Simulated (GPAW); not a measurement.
Runs of GPAW 26.7.0 on CdO. It takes space group Fm-3m (No. 225, cubic). The conventional cell has a = 4.211 Å, b = 4.211 Å, c = 4.211 Å, α = 90.00°, β = 90.00°, γ = 90.00°. Cd (site symmetry m-3m) has 6 O at 2.11 Å as nearest neighbours. Around O (site symmetry m-3m) lie 6 Cd at 2.11 Å. The cell was built by a generator and isn't the measured one.

```tsv
task	level	potentials or basis	k mesh for the DOS	dos width	band path	band points	gap on the mesh (eV)	pressure (GPa)
density of states	PBE	GPAW PAW data sets (gpaw-data 1.2.1), pw	12 × 12 × 12	0.2 eV	-	-	0.25	108.6
single point	TB-mBJ	GPAW PAW data sets for LDA (gpaw-data 1.2.1), pw	-	-	-	-	(a)	-
band structure	GLLB-SC	the program's PAW data sets (release 1.2.1) made for this functional, pw	-	-	GXWKGLUWLK,UX	60	1.32	-
band structure	r2SCAN	GPAW PAW data sets (gpaw-data 1.2.1), pw	-	-	GXWKGLUWLK,UX	100	0.79	105.0
band structure	PBE	GPAW PAW data sets (gpaw-data 1.2.1), pw	-	-	GXWKGLUWLK,UX	100	0.25	108.6
```

Alike in all rows: no spin polarisation; cell as given; k mesh 8 × 8 × 8; cutoff (eV) 600; smearing fermi-dirac 0.05 eV.

Question: Estimate the missing entries.

Answer: (a) 2.04.

Caveats: the cutoff is short for stress and forces, so pressures can be off by a GPa or more (some runs); the pressure on the cell as given is tens of GPa (some runs); a model potential gives levels but no total energy (some runs); the PAW data sets were made with another functional, which shifts forces and pressure a little (some runs); the GLLB-SC gap is the Kohn-Sham gap of the path plus the derivative discontinuity (some runs).

A k mesh can miss the band edges, and the runs leave out spin-orbit coupling on Cd.

Cost: 5 timed runs behind this (inputs of 2 atoms) needed 21 to 97 s of wall time each (median 35 s), on one thread of AMD EPYC 7R43 (Zen 3) or Intel Xeon Platinum 8375C (Ice Lake). Of these: GLLB-SC band structure, 34 s; PBE band structure, 35 s; TB-mBJ single point, 48 s; r2SCAN band structure, 97 s. This isn't a like-for-like benchmark. The hosts were shared with other jobs, which can slow a run.
